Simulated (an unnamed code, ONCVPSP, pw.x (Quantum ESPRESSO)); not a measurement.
## What a changed setting does to a pw.x run (fcc O)

Potential: optimised norm-conserving Vanderbilt (ONCV), ONCVPSP 4.0.1.1 (patched build), PBE; core [He], reference 2s2 2p3.5; waves: 2s: rc 0.75 bohr, ncon 4, nbas 7, qcut 10.4 1/bohr, 2 projectors, debl 2.4 Ha; 2p: rc 1.80 bohr, ncon 3, nbas 6, qcut 8.5 1/bohr, 2 projectors, debl 2 Ha; d scattering state at 0.03 Ha: rc 1.85 bohr, ncon 4, nbas 8, qcut 5.7 1/bohr, 2 projectors, debl 1.6 Ha; local part: polynomial inside 0.50 bohr (lpopt 5, dvloc0 4 Ha); core correction: Teter function, fcfact 5.75, rcfact 1.65.

The reference run (k-mesh 18³, cutoffs 130/520 Ry, Fermi–Dirac 0.01 Ry, mixing_beta 0.4, conv_thr 1e-9, no spin) gives -0.38 GPa at 8.041 Å³/atom, where all-electron LAPW gives 0.14 GPa. This run, with its own iteration cap, changes degauss to 1e-05, a wrong or extreme entry chosen on purpose.

```
&control
  calculation='scf', prefix='x', pseudo_dir='./', outdir='./tmp', tstress=.true., disk_io='none'
/
&system
  ibrav=0, nat=1, ntyp=1, ecutwfc=130, ecutrho=520, nbnd=10,
  occupations='smearing', smearing='fd', degauss=1e-05
/
&electrons
  conv_thr=1e-09, mixing_beta=0.4, electron_maxstep=70
/
ATOMIC_SPECIES
O 1.0 O.UPF
CELL_PARAMETERS angstrom
  0.00000000 1.59010824 1.59010824
  1.59010824 0.00000000 1.59010824
  1.59010824 1.59010824 0.00000000
ATOMIC_POSITIONS crystal
O 0.0000 0.0000 0.0000
K_POINTS automatic
18 18 18 0 0 0
```

```bash
pw.x < O.scf.in > O.scf.out
```

Q: How does the run end?

A: It converges in 8 iterations; the free energy moves by +36.8 meV/atom and the pressure by -1.13 GPa. With next to no smearing the run approaches the zero-width result on this mesh, which converges more slowly with k-points.

```
Message from routine setup:
     using ibrav=0 with symmetry is DISCOURAGED, use correct ibrav instead
     lattice parameter (alat)  =       4.2495  a.u.
     unit-cell volume          =      54.2634 (a.u.)^3
     number of electrons       =         6.00
     number of Kohn-Sham states=           10
     kinetic-energy cutoff     =     130.0000  Ry
     charge density cutoff     =     520.0000  Ry
     scf convergence threshold =      1.0E-09
     Exchange-correlation= PBE
     number of k points=   195  Fermi-Dirac smearing, width (Ry)=  0.0000
     iteration #  1     ecut=   130.00 Ry     beta= 0.40
     total energy              =     -33.18693389 Ry
     estimated scf accuracy    <       0.07029757 Ry
     iteration #  2     ecut=   130.00 Ry     beta= 0.40
     total energy              =     -33.18665951 Ry
     estimated scf accuracy    <       0.00894053 Ry
     iteration #  3     ecut=   130.00 Ry     beta= 0.40
     total energy              =     -33.18829216 Ry
     estimated scf accuracy    <       0.00002111 Ry
     [... 2 iterations left out ...]
     iteration #  6     ecut=   130.00 Ry     beta= 0.40
     total energy              =     -33.18832545 Ry
     estimated scf accuracy    <       0.00000037 Ry
     iteration #  7     ecut=   130.00 Ry     beta= 0.40
     total energy              =     -33.18832560 Ry
     estimated scf accuracy    <       0.00000006 Ry
     iteration #  8     ecut=   130.00 Ry     beta= 0.40
     the Fermi energy is     4.8688 ev
!    total energy              =     -33.18832562 Ry
     estimated scf accuracy    <          5.1E-10 Ry
     smearing contrib. (-TS)   =      -0.00000011 Ry
     The total energy is F=E-TS. E is the sum of the following terms:
     one-electron contribution =      -1.58435701 Ry
     hartree contribution      =       4.62903385 Ry
     xc contribution           =      -8.76840570 Ry
     ewald contribution        =     -27.46459665 Ry
     convergence has been achieved in   8 iterations
          total   stress  (Ry/bohr**3)                   (kbar)     P=      -15.18
     Message from routine punch:
     Nothing written, as per user request (disk_io='none')
```

The run took about 39 s on one core of a shared host (Neoverse-N1, 64 threads, 124 GiB, load 58).

Quantum ESPRESSO was version 7.5.
